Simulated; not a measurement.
## Equation of state of rubidium, hcp

Computed with DFT, BLYP, plane waves (420 eV) with PAW, scalar-relativistic. The PAW files were generated under PBE, with cores re-solved for the functional.

The cell is scaled uniformly from the relaxed one, with fractional coordinates and shape fixed. Energies are extrapolated to zero smearing, pressures are those at the given smearing. Magnetic state: spin not included.

| V (Å³/atom) | E − E₀ (meV/atom) | P (GPa) |
| --- | --- | --- |
| 84.197 | 12.5 | 0.39 |
| 88.024 | 5.2 | 0.24 |
| 91.851 | 1.2 | 0.11 |
| 95.678 | 0.0 | 0.01 |
| 99.506 | 1.0 | -0.07 |
| 103.333 | 3.8 | -0.14 |
| 107.160 | 8.1 | -0.20 |

(1) Fit a third-order Birch-Murnaghan equation.

Results:

(1) V₀ = 95.75 Å³/atom, B₀ = 2.3 GPa, B₀′ = 4.1.

Timing: 7 timed runs behind this (BLYP equation of state; inputs of 2 atoms) took 1.4 to 2.3 s of wall time each (median 1.6 s), on 2 threads of Arm Neoverse V2. The hosts were shared, so the times are rough. The program was a development build.
